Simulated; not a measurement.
Method: DFT PBE, scalar-relativistic, plane waves, PAW. All cells share a 420 eV cutoff and Γ-centred k meshes spaced about 0.3 Å⁻¹ or finer (0.25 for metals, 2π included). No spin polarisation.

All energies are static (0 K, no zero-point motion).

Two relaxed structures of Ga3P:

A.

```xyz
16
Lattice="6.8285 0.0000 0.0000 0.0000 7.4378 0.0000 0.0000 0.0000 6.0536" Properties=species:S:1:pos:R:3 pbc="T T T"
Ga    0.9436    5.5784    1.6051
Ga    4.3578    5.5784    1.4218
Ga    4.5068    4.0651    3.8512
Ga    4.5068    7.0917    3.8512
Ga    1.0925    7.0917    5.2292
Ga    1.0925    4.0651    5.2292
Ga    5.8849    1.8595    4.4486
Ga    2.4707    1.8595    4.6319
Ga    5.7359    0.3462    0.8244
Ga    2.3217    0.3462    2.2024
Ga    5.7359    3.3728    0.8244
Ga    2.3217    3.3728    2.2024
P     6.6385    5.5784    3.7506
P     3.2242    5.5784    5.3298
P     0.1900    1.8595    2.3030
P     3.6042    1.8595    0.7238
```

B.

```xyz
4
Lattice="3.7282 0.0000 0.0000 0.0000 3.7282 0.0000 0.0000 0.0000 6.4890" Properties=species:S:1:pos:R:3 pbc="T T T"
Ga    1.8641    0.0000    5.0513
Ga    0.0000    1.8641    1.4377
Ga    1.8641    1.8641    3.2445
P     0.0000    0.0000    0.0000
```

Question: Which form is favoured at zero pressure, and by what margin per atom?

Answer: B is lower, by 87 meV/atom. A has space group Pnma (No. 62), 19.2 Å³/atom and no gap on its mesh; B has space group P-4m2 (No. 115), 22.5 Å³/atom and no gap. Counting Ga atoms around P (those within 1.25 times the shortest such distance or 1.15 times the sum of covalent radii, 1.27 where that leaves under three), A has P 5 and B has P 4. The lower one is the more open, so pressure narrows the difference. In A, around Ga on a site of symmetry m lie 1 P at 2.43 Å, 2 Ga at 2.67 Å, 2 Ga at 2.87 Å and 2 Ga at 3.10 Å; Ga on a site of symmetry 1 is surrounded by 2 P at 2.47–2.62 Å, 3 Ga at 2.67–2.87 Å and 2 Ga at 3.03–3.10 Å; around P lie 5 Ga at 2.43–2.62 Å. In B, around Ga on a site of symmetry 2mm lie 2 P at 2.35 Å and 2 Ga at 2.60 Å; around Ga on a site of symmetry -4m2 lie 4 Ga at 2.60 Å; P has 4 Ga at 2.35 Å. Both come from trial cells of a structure search.

With atoms moved at random, B came back. A had no clear such test and can be a saddle point.

Wall time of the runs, where recorded: PBE phonon run, 2.4 min on 3 threads; PBE cell relaxation (2 runs, 4 to 16 atoms), 37 s to 13 min each on one thread. They ran on Intel Xeon 6975P-C (Granite Rapids). Launch command of the longest: `dft run input.yaml --threads 1 --pin off --max-ram 2560MiB --backend cpu --events-out ev --progress --plain --runs-dir out`. Each time covers all that its run computed. The hosts were shared with other jobs. The program was a development build.
